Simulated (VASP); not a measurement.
VASP 6.6.1 run: MgF₂

INCAR

```
PSTRESS = 100
LWAVE = .FALSE.
ENCUT = 600
EDIFFG = -0.02
PREC = Accurate
ISIF = 3
LREAL = .FALSE.
LASPH = .TRUE.
LCHARG = .FALSE.
NBANDS = 15
METAGGA = MS2
NELM = 120
EDIFF = 1E-7
SIGMA = 0.02
IBRION = 2
ISMEAR = -1
NSW = 40
```

KPOINTS

```
KPOINTS created by Atomic Simulation Environment
0
Gamma
8 8 8
0 0 0
```

POSCAR

```
Mg F
 1.0000000000000000
    -0.0000000000000000    2.4992912633663296    2.4992912633663296
     2.4992912633663296   -0.0000000000000000    2.4992912633663296
     2.4992912633663296    2.4992912633663296   -0.0000000000000000
 Mg  F
   1   2
Cartesian
 -0.0000000000000000  0.0000000000000000 -0.0000000000000000
  1.2496456316831648  1.2496456316831648  1.2496456316831648
  3.7489368950494950  3.7489368950494950  3.7489368950494950
```

The recommended PBE PAW datasets give the neutral cell 16 valence electrons.

Command

```
mpirun -np 1 vasp_std
```

Q: How does this run end, and what does it give?

A: It converged. Results: relaxed cell vector lengths 3.388, 3.388, 3.388 Å; relaxed cell volume 27.50 Å³.

OSZICAR

```
N       E                     dE             d eps       ncg     rms          rms(c)
DAV:   1     0.504591643237E+02    0.50459E+02   -0.95986E+03   966   0.109E+03
DAV:   2    -0.281311306546E+02   -0.78590E+02   -0.73713E+02  1094   0.238E+02
DAV:   3    -0.300193021983E+02   -0.18882E+01   -0.18862E+01  1031   0.348E+01
DAV:   4    -0.300224197387E+02   -0.31175E-02   -0.31175E-02  1052   0.168E+00
DAV:   5    -0.300224272706E+02   -0.75319E-05   -0.75318E-05  1073   0.852E-02    0.660E+00
DAV:   6    -0.238549827179E+02    0.61674E+01   -0.28648E+00   870   0.172E+01    0.207E+00
DAV:   7    -0.239729296867E+02   -0.11795E+00   -0.65098E-01  1094   0.810E+00    0.187E+00
DAV:   8    -0.241103204328E+02   -0.13739E+00   -0.40763E-01   947   0.692E+00    0.217E+00
DAV:   9    -0.240232009678E+02    0.87119E-01   -0.15523E-01  1024   0.380E+00    0.453E-01
DAV:  10    -0.240129896523E+02    0.10211E-01   -0.16393E-02   926   0.130E+00    0.697E-02
...
DAV:   2    -0.239960132776E+02    0.10463E+00   -0.31379E-01   933   0.573E+00    0.445E-01
DAV:   3    -0.239863066581E+02    0.97066E-02   -0.15337E-02   982   0.134E+00    0.148E-01
DAV:   4    -0.239854921920E+02    0.81447E-03   -0.16814E-03   961   0.424E-01    0.995E-02
DAV:   5    -0.239853376092E+02    0.15458E-03   -0.33942E-04   954   0.186E-01    0.474E-03
DAV:   6    -0.239853312981E+02    0.63112E-05   -0.16717E-05   975   0.431E-02    0.593E-03
DAV:   7    -0.239853282442E+02    0.30539E-05   -0.16383E-06   961   0.144E-02    0.861E-04
DAV:   8    -0.239853277956E+02    0.44865E-06   -0.12546E-07   743   0.392E-03    0.108E-03
DAV:   9    -0.239853279410E+02   -0.14549E-06   -0.13835E-08   491   0.120E-03    0.369E-04
DAV:  10    -0.239853279547E+02   -0.13706E-07   -0.44998E-09   456   0.696E-04
   3 F= -.22268767E+02 E0= -.22268767E+02  d E =-.204675E+00
```

```
ionic step  ΔH (meV/atom)  volume (Å³)  largest force (eV/Å)  pressure (GPa)  electronic steps
         1            0.0        31.22                 0.000           -5.86                16
         2          -64.9        26.80                 0.000           14.53                 9
         3          -68.2        27.50                 0.000           10.06                10
```

 The volume moved far on the plane waves of the start cell, so a restart from CONTCAR is due.

On sound settings the PBEsol relaxation ends at 29.81 Å³.

Timing: the VASP run behind this (3 atoms in its input) needed 2.3 min on one MPI rank of Intel Xeon Platinum 8488C. The host was shared with other jobs.
